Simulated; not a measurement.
# GdP (rocksalt): equation of state

An exercise on one series of results from a longer session: the logs are not shown, and one member is left open.

Program: an electronic-structure code. Level of theory: DFT r²SCAN, scalar-relativistic, plane waves, PAW. These are calculated values, not measurements.

1 further run of the same task is left out (set aside as unsound or not needed). Runs told in other sessions of the task aren't counted.

**The structure to begin with**

Symmetry: Fm-3m, No. 225, cubic system. The conventional cell has a = 5.741 Å, b = 5.741 Å, c = 5.741 Å, α = 90.00°, β = 90.00°, γ = 90.00°. Around Gd (site symmetry m-3m) lie 6 P at 2.87 Å. P (site symmetry m-3m) has 6 Gd at 2.87 Å in its first shell of neighbours.

As a file:

```cif
data_structure
_symmetry_space_group_name_H-M 'P 1'
_symmetry_Int_Tables_number 1
_cell_length_a 4.0596
_cell_length_b 4.0596
_cell_length_c 4.0596
_cell_angle_alpha 60.000
_cell_angle_beta 60.000
_cell_angle_gamma 60.000
_cell_volume 47.31
loop_
_atom_site_label
_atom_site_type_symbol
_atom_site_fract_x
_atom_site_fract_y
_atom_site_fract_z
_atom_site_occupancy
Gd1 Gd 0.50000 0.50000 0.50000 1
P1 P 0.00000 0.00000 0.00000 1
```

An earlier run at r²SCAN left this cell at 23.654 Å³/atom and 0.06 GPa (10×10×10 mesh).

Volume factors to run: 0.980, 1.020, 0.960, 1.040, 1.070.

Set-up of the first run:

File input.yaml:

```yaml
crystal:
  lattice:
    - [0.0, 2.8512850108, 2.8512850108]
    - [2.8512850108, 0.0, 2.8512850108]
    - [2.8512850108, 2.8512850108, 0.0]
  atoms:
    - { symbol: Gd, position: [0.5, 0.5, 0.5], spin: 7.7 }
    - { symbol: P, position: [0.0, 0.0, 0.0] }
basis:
  ecutwfc: 500
  ecutrho_ratio: 4
kpoints:
  mp_grid: { grid: [10, 10, 10] }
hamiltonian:
  xc: r2scan
scf:
  occupations: { method: gaussian, width: 0.05 }
output:
  forces: true
  stress: true
  eigenvalues: true
  populations: true
magnetization:
  spin_polarized: true
```

Command:

```bash
$ dft run input.yaml --threads 2 --pin off --max-ram 2662MiB --backend cpu --events-out ev --progress --plain --runs-dir out
```

Among the steps run: Scaling the volume by 0.980; At 1.020 of the relaxed volume; Scaling the volume by 0.960; At 1.040 of the relaxed volume; Volume × 1.070.

One of the session's tables, all rows but one given; the rest of the session is left out.

It belongs to the step «The fit». 

| volume (Å³/atom) | energy (meV/atom) | pressure (GPa) |
| --- | --- | --- |
| 22.707 | 11.14 | 3.82 |
| 23.180 | 2.78 | 1.86 |
| 23.654 | 0.00 | 0.06 |
| 24.127 | ? | ? |
| 24.600 | 9.07 | -3.04 |
| 25.309 | 27.01 | -5.03 |

Q: Estimate the row for volume (Å³/atom) = 24.127 from the others.

Worked estimate for «energy (meV/atom)». A straight line through the neighbours (23.654, 0.00) and (24.600, 9.07) gives 0.00 + (9.07 − 0.00) × (24.127 − 23.654) / (24.600 − 23.654) = 4.53; a parabola fitted to 4 rows on both sides gives 2.32.

As computed: energy (meV/atom): 2.27; pressure (GPa): -1.56. In «energy (meV/atom)» the line misses by +2.26 and the parabola by +0.05.

Caveats from the session: Warnings in the runs' records: stability check not made.

Cost: 6 of the runs behind this (inputs of 2 atoms) took 7 to 29 s of wall time each (median 8.4 s), on 2 threads of Intel Xeon Platinum 8488C (Sapphire Rapids). The hosts were shared, so the times are rough. The program was a development build.
